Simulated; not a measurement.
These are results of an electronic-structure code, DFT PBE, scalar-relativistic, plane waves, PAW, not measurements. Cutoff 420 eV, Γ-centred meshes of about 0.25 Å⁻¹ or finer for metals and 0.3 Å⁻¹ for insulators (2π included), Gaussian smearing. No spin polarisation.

Relaxed forms of HfIn₄SiO₆:

Cell 1.

```
CELL_PARAMETERS angstrom
5.27743 0.00000 0.00000
-2.63872 4.57039 0.00000
0.00000 0.00000 10.55905
ATOMIC_POSITIONS crystal
Hf 0.00000 0.00000 0.00000
In 0.33333 0.66667 0.30446
In 0.33333 0.66667 0.69554
In 0.66667 0.33333 0.78919
In 0.66667 0.33333 0.21081
Si 0.33333 0.66667 0.00000
O 0.30634 0.37162 0.89972
O 0.62838 0.69366 0.10028
O 0.62838 0.93471 0.89972
O 0.06529 0.37162 0.10028
O 0.06529 0.69366 0.89972
O 0.30634 0.93471 0.10028
```

Cell 2.

```
CELL_PARAMETERS angstrom
3.23032 -5.57768 0.00000
3.23032 5.57768 0.00000
-1.53896 0.00000 6.30872
ATOMIC_POSITIONS crystal
Hf 0.10178 0.10178 0.00912
In 0.79222 0.48204 0.00818
In 0.48204 0.79222 0.00818
In 0.54472 0.21983 0.48398
In 0.21983 0.54472 0.48398
Si 0.85433 0.85433 0.44523
O 0.83500 0.58822 0.38104
O 0.58822 0.83500 0.38104
O 0.02899 0.02899 0.29500
O 0.97920 0.97920 0.69555
O 0.42852 0.14514 0.07435
O 0.14514 0.42852 0.07435
```

Question: Order them by Kohn–Sham gap, widest first, and say which is lowest in energy.

Answer: Gaps on the mesh: 0.56 eV for cell 2, none for cell 1. Lowest in energy is cell 1; cell 2 lies 15 meV/atom higher. The widest gap doesn't belong to the lowest form. Counting O atoms around Hf, In and Si (those within 1.25 times the shortest such distance or 1.15 times the sum of covalent radii; a plus sign parts nearer from farther groups; the shortest distance is added where it is long for a bond; a slash parts the counts of unlike sites): cell 1 (P312, 21.2 Å³/atom) has Hf 6, In 3/3 from 2.6 Å, Si 6; cell 2 (Cm, 18.9 Å³/atom) has Hf 4, In 3/3+1, Si 4.

Gaps are read on each cell's k mesh and can be smaller between its points; Kohn–Sham gaps at this level usually fall short of measured ones, and a small gap can close altogether. No dispersion correction is applied, so the spacing and binding between layers, chains or molecules are poorly described (P312), and this can change margins and order among such cells. Spin–orbit coupling, which can matter for Hf, is left out. With atoms moved at random, cell 1 came back. Cell 2 had no clear such test and can be a saddle point. Some candidate types were left out of the draw beforehand, so a known form may be missing.

Wall time of the runs, where recorded: PBE cell relaxation (2 runs, 12 atoms), 70 s to 8.7 min each on one thread; PBE phonon run, 6.7 min on 15 threads. They ran on AMD EPYC 7R43 (Zen 3). Launch command of the longest: `dft run input.yaml --threads 1 --pin off --max-ram 2816MiB --backend cpu --events-out ev --progress --plain --runs-dir out`. Each time covers all that its run computed. The hosts were shared, and the program was a development build.
